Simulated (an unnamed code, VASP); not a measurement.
## Cross-check of Ga28N27 (start site: Ga_i (6-fold void)) between VASP and the unnamed code

Wanted: the spread between two codes on one cell, functional and k mesh. The cell is taken from a series of runs on this material, whose earlier steps may have relaxed, scaled, displaced or heated it; both programs get it as it stands.

Method: plane waves, with VASP 6.6.1 beside it; r2SCAN, in the unnamed code.

### 1. Starting point

The cell holds 55 atoms: 28 Ga and 27 N. Its edges and angles: a = 9.542 Å, b = 9.542 Å, c = 9.542 Å, α = 60.0°, β = 60.0°, γ = 60.0°. It derives from GaN (GaN (F-43m)). Nearest the centre at fractional (0.208, 0.875, 0.708): Ga28 at 0.10 Å, N46 at 1.94 Å, N37 at 1.94 Å, N31 at 1.95 Å, Ga18 at 2.23 Å, Ga12 at 2.24 Å, Ga3 at 2.24 Å, Ga11 at 2.72 Å.

Structure file:

```xyz
55
Lattice="0.0000 6.7473 6.7473 6.7473 0.0000 6.7473 6.7473 6.7473 0.0000" Properties=species:S:1:pos:R:3 pbc="T T T"
Ga    0.0555    6.7619    6.7298
Ga    2.2278    8.9483    6.7303
Ga    4.5470   10.8637    6.6938
Ga    2.2625    6.7466    8.9865
Ga    4.5169    8.9495    9.0197
Ga    6.7704   11.2268    9.0110
Ga    4.5192    6.7608   11.1924
Ga    6.7508    8.9924   11.2441
Ga    8.9841   11.2258   11.2232
Ga    6.8146    2.3084    8.9676
Ga    9.1165    4.6113    8.8788
Ga    4.5559    6.7963    2.6260
Ga    2.2831    2.3079    4.4371
Ga    4.5174    4.4706    4.5407
Ga    6.7705    6.7411    4.4804
Ga    4.5207    2.2972    6.7300
Ga    6.7067    4.4695    6.7309
Ga    8.6216    6.7898    6.6963
Ga    6.8137    4.5243   11.1843
Ga    2.2292    6.7586    4.5405
Ga   11.2473    9.0111   11.2274
Ga    2.2632    4.5042    6.7454
Ga    4.5130    6.7543    6.7364
Ga    6.7698    9.0111    6.7511
Ga    4.5052    4.5038    8.9869
Ga    6.7070    6.7587    9.0202
Ga    8.9857    9.0119    9.0118
Ga   10.6309    6.1253    7.3653
N     1.1306    1.1203    1.1263
N     3.3775    3.2193    1.1219
N     5.7215    5.6403    1.1107
N     3.3755    1.1204    3.3714
N     5.6246    3.3695    3.3731
N     7.8809    5.6225    3.3675
N     5.6211    1.1153    5.6272
N     7.8748    3.3691    5.6229
N    10.1421    5.6342    5.5244
N     1.2057    3.4468    3.2984
N     3.3809    5.6221    3.5207
N     5.7211    7.9618    3.4181
N     3.3765    3.3724    5.6245
N     5.6440    5.6372    5.6047
N     7.8346    7.9600    5.5326
N     5.6262    3.3718    7.8739
N     7.7237    5.6194    7.8702
N    10.1464    7.9632    7.8587
N     1.1311    5.6178    5.6245
N     3.3958    7.8852    5.6046
N     5.7187   10.0753    5.5322
N     3.3891    5.6303    7.8613
N     5.6439    7.8857    7.8538
N     7.8819   10.1229    7.8692
N     5.6260    5.6168   10.1191
N     7.8753    7.8659   10.1206
N    10.1285   10.1220   10.1152
```

### 2. The unnamed code: single point, r2SCAN

The unnamed code runs on its PAW soft_1 files.

With cell and atoms fixed, the geometry can't cause a difference; cores, projectors, grids and the points listed under the comparison can.

Contents of input.yaml:

```yaml
crystal:
  checkpoint: "../qp1.relax.run"
  host: checkpoint
basis:
  ecutwfc: 500
  xc_grid: 2
hamiltonian:
  xc: r2scan
  pseudopotentials: { kind: paw, paw: { folder: soft_1 } }
kpoints:
  mp_grid: { grid: [2, 2, 2], shift: [0.5, 0.5, 0.5] }
scf:
  occupations: { method: fixed }
  max_iter: 100
output:
  forces: true
  eigenvalues: true
  charged_corrections: { defect_position: [0.208333, 0.875, 0.708333] }
checkpoint:
  read: "../qp1.relax.run"
  write: "../qp1.point_neutral.run"
  compress: false
  write_wavefunctions: false
  write_every: 100000
magnetization:
  spin_polarized: true
  initial_magnetization: 1
  spin_locking: { lock_magnetization: hard }
```

On the command line:

```
dft run input.yaml --threads 4 --pin off --max-ram 15073MiB --backend cpu --events-out ev --progress --plain --runs-dir out
```

Numbers of over 12 decimals in the logs are rounded to 6 here.

What it wrote:

```text
Warning: This run holds its total moment fixed (magnetization.spin_locking.lock_magnetization: hard) and mixes its density by anderson or broyden (scf.mixing.algorithm, typed or taken by auto). Slabs with a fixed moment have converged under broyden above another state at the same moment, at the default mixing steps and at smaller ones, and under scf.lower_state_search: standard, light or off a state that such a mixer [...]
checkpoint.read: the saved state was converged at a total charge of 1 e, and this run's is 0 e: a saved density that it takes is scaled to its electron count
crystal.checkpoint: the structure is that of <dir>, a `relax` run, at its step 8: its result, under r2scan at a charge of 1 e; 55 atoms read, 0 with a starting moment; this deck's charge is 0 e; crystal.structure_sha256 for this input is
Engine: dft, aarch64-unknown-linux-gnu
Pseudopotentials: kind: paw
Pseudopotential: Ga, paw, valence charge 13, recommended cutoff 500 eV (meta_gga), soft_1/Ga.paw
Pseudopotential: N, paw, valence charge 5, recommended cutoff 500 eV (meta_gga), soft_1/N.paw
Functional definition: r2SCAN
  parameter k0 = 0.174
  parameter k1 = 0.065
  parameter a1 = 4.9479
  exchange = r2scan_x(k0 = k0, k1 = k1, a1 = a1)
  correlation = r2scan_c
Crystal: 55 atoms, lattice volume = 614.353 Å³
Basis set: ecut = 500 eV, 15593 PW (Γ), exchange–correlation on 144×144×144 points (8 copies of the dense FFT grid, shifted against one another)
Bands: 305, of which v1, the nominal top of the filled ones, is band 250 counted from 1 (249 counted from 0)
Symmetry: 1 space group operations
Space group: P1 (ITA 1), of the structure as read, at distance tolerance 8.5e-5 Å
Magnetic group: BNS 1.1 (UNI 1), of the structure as read, at distance tolerance 8.5e-5 Å
k-points: 4 of 8 (time reversal used)
Non-local potential: Ga, projectors of the file, l = 0: 2, l = 1: 2, l = 2: 3, l = 3: 1
Non-local potential: N, projectors of the file, l = 0: 2, l = 1: 2, l = 2: 1
PAW form: soft (Blöchl's): semilocal exchange-correlation on the pseudo side does not see the compensation charge
PAW frozen core: Ga, regenerated for the run's functional (the file was generated under x = pbe(κ = 0.804, μ = 0.219515), c = pbe(β = 0.066725))
PAW frozen core: N, regenerated for the run's functional (the file was generated under x = pbe(κ = 0.804, μ = 0.219515), c = pbe(β = 0.066725))
PAW one-centre angular grid: Ga, 590 points (default); XC on 160 Gauss nodes
PAW one-centre angular grid: N, 302 points (default); XC on 160 Gauss nodes
Initial density: read from a saved state, or passed on in memory by an earlier SCF of this step, an earlier step, the calling program or the single point that the run made first
Starting moments: Σ|m| = 1 μB on 55 of 55 sites; this step starts from the density that it was given
Initial wavefunctions: those read from a saved state, or passed on in memory by an earlier step or the calling program
Functional: x = r2scan, c = r2scan; τ floored in thin density (d = 2e-4 eV/Å³)
iter 1 solved again at ethr=6.81e-5 eV; its pass at ethr=3.10e-3 eV (dr2=3.40e-1 eV) is discarded
SCF iter   1: F=—  HF=-116541.879813 eV  |F-HF|=—  |Δ(HF+E_count)|=         —  Δρ=5.35e-3 (↑5.35e-3 ↓4.95e-3)  dr2=3.29e-1  dr2_τ=1.06e-3  dr2_m=1.16e-2  M=1.000 μB ∫|m|=1.016 μB  β_m=0.30  ethr=6.81e-5  ⟨swp⟩=1.0  Hψ=6792  notcnv=0  defer=390
preconditioner: auto → Resta (q_TF=auto, 2.635 Å⁻¹)  ε∞=4.7  [insulator: Δε(μ)=0.203 eV  Ē_g=17.361 eV  n_scr=180 (ndim 8)  ℏωp=33.5 eV  f_vac=0.002  ε∞_Penn≈4.7]
spin=Collinear: Resta preconditioning applied to the charge; magnetization (m = ρ↑ − ρ↓) channel mixes plain (no charge-response kernel on spin).
SCF iter   2: F=—  HF=-116541.789862 eV  |F-HF|=—  |Δ(HF+E_count)|=   9.00e-2  Δρ=3.31e-3 (↑3.31e-3 ↓2.94e-3)  dr2=1.29e-1  dr2_τ=1.68e-4  dr2_m=6.86e-3  M=1.000 μB ∫|m|=1.024 μB  β_m=1.02  ethr=6.60e-5  ⟨swp⟩=3.0  Hψ=3600  notcnv=0  defer=428  κ⁻¹=1.0e0(r=1)
SCF iter   3: F=—  HF=-116541.751945 eV  |F-HF|=—  |Δ(HF+E_count)|=   3.79e-2  Δρ=5.24e-4 (↑5.24e-4 ↓4.39e-4)  dr2=7.38e-3  dr2_τ=2.28e-5  dr2_m=5.67e-5  M=1.000 μB ∫|m|=1.055 μB  β_m=1.20  ethr=2.59e-5  ⟨swp⟩=2.0  Hψ=4003  notcnv=0  defer=428  κ⁻¹=1.3e-2(r=2)
SCF iter   4: F=—  HF=-116541.750502 eV  |F-HF|=—  |Δ(HF+E_count)|=   1.44e-3  Δρ=3.79e-4 (↑3.79e-4 ↓3.75e-4)  dr2=3.27e-3  dr2_τ=1.34e-5  dr2_m=3.66e-6  M=1.000 μB ∫|m|=1.058 μB  β_m=1.20  ethr=1.48e-6  ⟨swp⟩=2.0  Hψ=4043  notcnv=0  defer=428  κ⁻¹=5.1e-3(r=3)
[...]
k-point 1 ↑: bands = [... 246 lower, 9.3971, 9.5438, 12.0569, 13.5578, 13.8519, 14.0805, 14.3558, 14.4170, ... 51 higher]
  k-point 2 ↑: bands = [... 246 lower, 9.3947, 9.5027, 12.0253, 13.5259, 13.7566, 14.1125, 14.3455, 14.5300, ... 51 higher]
  k-point 3 ↓: bands = [... 246 lower, 9.4219, 9.5349, 12.1168, 13.6093, 13.8306, 14.1951, 14.4248, 14.6017, ... 51 higher]
```

The job ended after 3.4 min (4 threads of Arm Neoverse V1, shared host; peak memory 5 GiB).

### 3. VASP: single point, r2SCAN

The same cell, functional and mesh now go to VASP, with its own data sets.

Lines of VASP's logs that name or quote its potential files are left out.

Contents of INCAR:

```
SYSTEM = Ga28N27
PREC = Accurate
ENCUT = 580
EDIFF = 1E-06
NELM = 200
ISMEAR = 0
SIGMA = 0.01
LREAL = Auto
ALGO = Normal
METAGGA = R2SCAN
LASPH = .TRUE.
NBANDS = 289
ISPIN = 2
MAGMOM = 0 0 0.01 0 0 0 0 0 0 0 0 0 0 0 0 0 0 0.01 0 0 0 0 0 0 0 0 0 0.01 0.01 0.01 0.02 0.01 0.02 0.02 0.02 0.02 0.02 0.02 0.01 0.02 0.01 0.01 0.02 0.01 0.01 0.02 0.01 0.01 0.02 0.01 0.01 0.01 0.01 0.02 0.02
LORBIT = 11
LWAVE = .FALSE.
LCHARG = .FALSE.
ISIF = 2
ISYM = 0
NUPDOWN = 1
GGA_COMPAT = .FALSE.
LMIXTAU = .TRUE.
```

Contents of POSCAR:

```
Ga28N27
1.0
    0.0000000000      6.7472908298      6.7472908298
    6.7472908298      0.0000000000      6.7472908298
    6.7472908298      6.7472908298      0.0000000000
Ga N
28 27
Direct
    0.9956761817      0.0017333623      0.0064902055
    0.9967577334      0.0007276780      0.3294488315
    0.9641268926      0.0279423413      0.6459582764
    0.9982251366      0.3336493341      0.0016732308
    0.9968627375      0.3399198557      0.3295221966
    0.9979821507      0.3375104181      0.6659209111
    0.9955119383      0.6632921648      0.0064929086
    0.9993389922      0.6671199428      0.3334002476
    0.9978045178      0.6655598578      0.6659513170
    0.3306082206      0.9984621565      0.0115130707
    0.3241023754      0.9918026619      0.3593340226
    0.3606136137      0.0285729056      0.6466474648
    0.3306473323      0.3269663126      0.0114058210
    0.3330133937      0.3399500376      0.3295656935
    0.3298344185      0.3341923970      0.6692490600
    0.3339509798      0.6634864971      0.0065100575
    0.3329959502      0.6645703510      0.3294143380
    0.3604810767      0.6319690859      0.6458212201
    0.6591427682      0.9984620185      0.0113867835
    0.6721129595      0.0008293538      0.3295579635
    0.6662800858      0.9977042207      0.6692331914
    0.6659293772      0.3337882644      0.0016334896
    0.6652873920      0.3330989636      0.3357553094
    0.6663725013      0.3341926853      0.6691465141
    0.6658597109      0.6660616085      0.0016398849
    0.6722644158      0.6645952335      0.3294266086
    0.6697518848      0.6658601559      0.6658832013
    0.2119179544      0.8796749094      0.6959054040
    0.0826972203      0.0842217159      0.0833422831
    0.0714125528      0.0948645388      0.4057053544
    0.0762933459      0.0883147814      0.7596493523
    0.0827177239      0.4169438018      0.0833368827
    0.0828511251      0.4170746524      0.4165318842
    0.0821928325      0.4168966211      0.7511110748
    0.0831044495      0.7508886260      0.0821953108
    0.0827874509      0.7505634255      0.4165458266
    0.0753306727      0.7434260369      0.7597065234
    0.4105043141      0.0783472185      0.1003419460
    0.4269731025      0.0948238979      0.4062577368
    0.4193315845      0.0872514568      0.7606639112
    0.4164898557      0.4171093026      0.0833181827
    0.4148288497      0.4158291254      0.4206538841
    0.4192750426      0.4006916712      0.7604592142
    0.4164275216      0.7505464436      0.0832932982
    0.4272800337      0.7391428141      0.4055629448
    0.4205717338      0.7441500035      0.7596280241
    0.7492730207      0.0843198532      0.0833246005
    0.7480031656      0.0826353200      0.4206471176
    0.7327976704      0.0871175642      0.7604428929
    0.7486315322      0.4164710619      0.0858189201
    0.7481220450      0.4158679254      0.4206012873
    0.7491993970      0.4170717434      0.7510869483
    0.7491789310      0.7505560084      0.0832663006
    0.7492781590      0.7506674164      0.4165088882
    0.7490906077      0.7500563670      0.7510673660
```

Contents of KPOINTS:

```
Points of the shifted mesh
8
Reciprocal
 0.2500000000  0.2500000000  0.2500000000 1
 0.2500000000  0.2500000000  0.7500000000 1
 0.2500000000  0.7500000000  0.2500000000 1
 0.2500000000  0.7500000000  0.7500000000 1
 0.7500000000  0.2500000000  0.2500000000 1
 0.7500000000  0.2500000000  0.7500000000 1
 0.7500000000  0.7500000000  0.2500000000 1
 0.7500000000  0.7500000000  0.7500000000 1
```

Potentials, in the order of the species: Ga_d and N (PBE family, release 64).

On the command line:

```
export OMP_NUM_THREADS=3
mpirun -np 1 vasp_std
```

What it wrote:

```text
[banner, memory and clock lines left out]
running    1 mpi-ranks, on    1 nodes
[...]
Offloading initialized ...    1 GPUs detected
[...]
|                                                                             |
|               ----> ADVICE to this user running VASP <----                  |
|                                                                             |
|     You enforced a specific xc type in the INCAR file but a different       |
|     [... a line on the potential file left out ...]
|     I HOPE YOU KNOW WHAT YOU ARE DOING!                                     |
|                                                                             |

 LDA part: xc-table for (None), standard interpolation
 POSCAR, INCAR and KPOINTS ok, starting setup
[...]
entering main loop
       N       E                     dE             d eps       ncg     rms          rms(c)
DAV:   1     0.100678866423E+05    0.10068E+05   -0.19155E+05  9464   0.358E+03
DAV:   2     0.204829708303E+04   -0.80196E+04   -0.76437E+04  9248   0.104E+03
DAV:   3    -0.312712181102E+03   -0.23610E+04   -0.22271E+04 10816   0.360E+02
DAV:   4    -0.676707073680E+03   -0.36399E+03   -0.35139E+03 10008   0.139E+02
[...]
DAV:  19    -0.591932750061E+03   -0.32078E-05   -0.54209E-06  7920   0.182E-02    0.316E-03
DAV:  20    -0.591932755127E+03   -0.50654E-05   -0.17410E-06  6264   0.994E-03    0.154E-03
DAV:  21    -0.591932755521E+03   -0.39396E-06   -0.15763E-06  5808   0.106E-02
   1 F= -.59193276E+03 E0= -.59193276E+03  d E =-.332566E-19  mag=     1.0000
```

OUTCAR, selected parts (step 3):

```text
  FREE ENERGIE OF THE ION-ELECTRON SYSTEM (eV)
  ---------------------------------------------------
  free  energy   TOTEN  =      -591.9327555206 eV

  energy  without entropy=     -591.9327555206  energy(sigma->0) =     -591.93275552

 magnetization (x)
# of ion       s       p       d       tot
------------------------------------------
    1        0.003   0.002   0.000   0.005
    2        0.004   0.002   0.001   0.006
    3        0.011   0.004   0.005   0.020
    4        0.005   0.000   0.001   0.006
    5        0.003   0.001   0.001   0.005
    6        0.006   0.001   0.001   0.008
    7        0.003   0.001   0.000   0.004
    8        0.007   0.003  -0.000   0.009
    9        0.007   0.002   0.001   0.010
   10        0.004   0.002  -0.000   0.006
   11        0.002   0.006   0.005   0.012
   12        0.006   0.002   0.005   0.013
   13        0.004   0.002   0.000   0.006
[...]
--------------------------------------------------
tot          0.333   0.293   0.028   0.654

[... 1 further part left out ...]
```

The run ends at a pressure of 9.19 GPa, with forces up to 0.22 eV/Å.

### 4. Side by side

Known differences besides the potentials themselves: VASP starts from the moments at which the unnamed code ended; VASP keeps PBE cores, the unnamed code makes them for the functional; fixed occupations in the unnamed code, narrow Gaussian smearing in VASP; the cutoff is 500 eV in the unnamed code and 580 eV in VASP (PREC = Accurate, projectors in real space). Total energies have different zeros and are not compared.

Both answers:

```
                             quantity  unnamed  VASP  difference
total moment, fixed by the input (μB)    1.00  1.00        0.00
```

Forces on 7 of the 55 atoms, those with the largest forces and the largest differences (eV/Å; atoms numbered as in POSCAR):

```
atom        unnamed x, y, z           VASP x, y, z
Ga11   0.113, 0.110, -0.107   0.124, 0.118, -0.116
 N30  -0.084, -0.135, 0.105  -0.115, -0.129, 0.132
 N39  -0.086, -0.084, 0.122  -0.115, -0.113, 0.115
 N40    0.070, 0.072, 0.006    0.109, 0.112, 0.008
 N43  -0.047, 0.100, -0.076  -0.050, 0.140, -0.118
 N45  -0.127, -0.089, 0.101  -0.122, -0.119, 0.129
 N49  0.101, -0.044, -0.072  0.140, -0.047, -0.113
```

The forces differ by 13 meV/Å r.m.s., which is 24.0 % of the r.m.s. force of 0.055 eV/Å (both taken over all components).

### 5. Results

| Item | Value |
| --- | --- |
| r.m.s. force difference (single point, r2SCAN) | 13 meV/Å |

The r.m.s. force difference is 13 meV/Å (single point, r2SCAN), beyond the 12 meV/Å picked in this series as the mark of a large difference. What causes the difference of the single point, r2SCAN pair stays open here. Such differences can come from data sets, numerical settings and the points named under the comparisons, not from the functional's error against experiment.

[Lines on the potential files, build, host, timing and source positions are cut from VASP's logs without a mark.]

[Logs are printed without paths, hosts, clocks, repeated set-up lines and the standing remarks that a program may print on its own settings, such as how far it seeks lower states.]

[Hosts, paths, dates, database ids (printed as entryN), source tags and the programs' standing remarks are cut or masked in the printed files.]

[VASP runs that did not converge can be left out without a line of their own.]
